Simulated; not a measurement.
All numbers below come from an electronic-structure code, DFT PBE, scalar-relativistic, plane waves, PAW. Each cell gets a short relaxation within its symmetry: 420 eV, a coarse mesh through Γ, smearing of 0.15 eV, at most 16 steps to 0.08 eV/Å and 0.8 GPa. Magnetic atoms start with parallel moments. Energies are free energies per atom, good to about 0.1 eV/atom between metallic cells, end volumes are rough, and groups of ends are read at 0.1 Å.

The elements of Mn₃AlN₃ can be put on the sites of a database cell of La3GaBr3 (Pm-3m (No. 221)) in more than one way. Two unrelaxed cells with guessed sizes:

First order: Mn on the La sites, Al on the Ga sites and N on the Br sites.

```cif
data_structure
_symmetry_space_group_name_H-M 'Pm-3m'
_symmetry_Int_Tables_number 221
_cell_length_a 4.4666
_cell_length_b 4.4666
_cell_length_c 4.4666
_cell_angle_alpha 90.000
_cell_angle_beta 90.000
_cell_angle_gamma 90.000
_cell_volume 89.11
loop_
_atom_site_label
_atom_site_type_symbol
_atom_site_symmetry_multiplicity
_atom_site_Wyckoff_symbol
_atom_site_fract_x
_atom_site_fract_y
_atom_site_fract_z
_atom_site_occupancy
Mn1 Mn 3 c 0.50000 0.50000 0.00000 1
Al1 Al 1 b 0.50000 0.50000 0.50000 1
N1 N 3 d 0.50000 0.00000 0.00000 1
```

Second order: N on the La sites, Al on the Ga sites and Mn on the Br sites.

```cif
data_structure
_symmetry_space_group_name_H-M 'Pm-3m'
_symmetry_Int_Tables_number 221
_cell_length_a 4.4666
_cell_length_b 4.4666
_cell_length_c 4.4666
_cell_angle_alpha 90.000
_cell_angle_beta 90.000
_cell_angle_gamma 90.000
_cell_volume 89.11
loop_
_atom_site_label
_atom_site_type_symbol
_atom_site_symmetry_multiplicity
_atom_site_Wyckoff_symbol
_atom_site_fract_x
_atom_site_fract_y
_atom_site_fract_z
_atom_site_occupancy
Mn1 Mn 3 d 0.50000 0.00000 0.00000 1
Al1 Al 1 b 0.50000 0.50000 0.50000 1
N1 N 3 c 0.50000 0.50000 0.00000 1
```

Question: Which order of the elements ends lower, and by how much?

Answer: The second ends lower, by about 1.46 eV/atom. Both keep their space group. The first ends at 11.0 Å³/atom with a = 4.259 Å. Mn has 2 Al at 2.13 Å and 4 N at 2.13 Å; Al is surrounded by 6 Mn at 2.13 Å; N is surrounded by 4 Mn at 2.13 Å. The second ends at 9.4 Å³/atom with a = 4.031 Å. Mn has 4 N at 2.02 Å, 4 Al at 2.85 Å and 8 Mn at 2.85 Å; Al is surrounded by 6 N at 2.02 Å and 12 Mn at 2.85 Å; N is surrounded by 2 Al at 2.02 Å and 4 Mn at 2.02 Å.

Other magnetic orders may lie lower. Both are trial structures, held by their symmetry.

Of two of the runs behind this (PBE cell relaxation; inputs of 7 atoms), the shorter took 11 s of wall time and the longer 18 s, on one thread of Intel Xeon Platinum 8124M (Skylake/Cascade Lake). Launch command: `dft run input.yaml --threads 1 --pin off --max-ram 2560MiB --backend cpu --events-out ev --progress --plain --runs-dir out`. The hosts were shared, and the program was a development build.
